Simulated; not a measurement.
# Calculated quadrupolar parameters for LiNbO3 under strain

The cell is a structure deposited in the COD, relaxed with PBE at fixed cell and then changed (z compressed by 1 %, ions relaxed).

```xyz
10
Lattice="2.5689 1.4832 4.4546 -2.5689 1.4832 4.4546 0.0000 -2.9663 4.4546" Properties=species:S:1:pos:R:3 pbc="T T T"
Li    0.0000    0.0000   10.0228
Li    0.0000    0.0000    3.3409
Nb    0.0000    0.0000    6.6819
Nb    0.0000    0.0000    0.0000
O    -0.6668    1.4832    7.7955
O    -0.9510   -1.3191    7.7955
O     1.6179   -0.1641    7.7955
O     0.9510    1.3191    5.5682
O     0.6668   -1.4832    5.5682
O    -1.6179    0.1641    5.5682
```

Sites (sets of like atoms) are named by element and the number of their first atom in this list.

Method: Kohn–Sham DFT, PBE, plane waves and PAW, scalar-relativistic, 420 eV cutoff, Γ-centred 7×7×7 k-points, Fermi–Dirac smearing 0.02 eV.

V_zz is the principal component of the electric field gradient with the largest magnitude, η = (V_xx − V_yy)/V_zz and C_Q = eQV_zz/h.

⁷Li: I = 3/2, Q = -40.10 mb; Nb-93: I = 9/2, Q = -320.0 mb; 17O: I = 5/2, Q = -25.58 mb. Nuclear quadrupole moments: year-2017 set (Pyykkö).

Problem. What field gradients does the calculation give at each kind of site?

Solution. 

```csv
site,atoms (order as listed),first shell,V_zz (10²¹ V/m²),η,C_Q (MHz)
Li,"1, 2",3 O at 1.90 Å; also 6 O at 2.76 Å,0.28,0.00,-0.271
Nb,"3, 4",6 O at 1.97 Å,1.01,0.00,-7.81
O,"5, 6, 7, 8, 9, 10","1 Li at 1.90 Å, 2 Nb at 1.97 Å; also 2 Li at 2.76 Å",0.70,0.85,-0.435
```

An axis of threefold or higher order runs through Li and Nb, so V_zz lies along it and η is zero.

This high-symmetry form of LiNbO3 is unstable when cold, to polar shifts of Li and Nb. The symmetry of the cell holds that distortion back, wholly or in part, and it would change the field gradients, the more the larger the distortion. Without spin–orbit coupling (the program notes it for Nb) the gradients can shift by some per cent, and by up to a factor of two, as the program warns. With these PAW files V_zz is typically within 2 to 3 % of all-electron values, but misses above 10 % occur on Li. At this changed cell the PBE pressure is 11 GPa.

The relaxation (3 steps) took 9.4 s of wall time (34 s of CPU time) and 0.54 GiB at its peak, on 4 threads of Arm Neoverse V1 (aarch64; 8 cores open to the job, memory cap 8.0 GiB, no GPU), a shared host with a load of 0.5 a core.
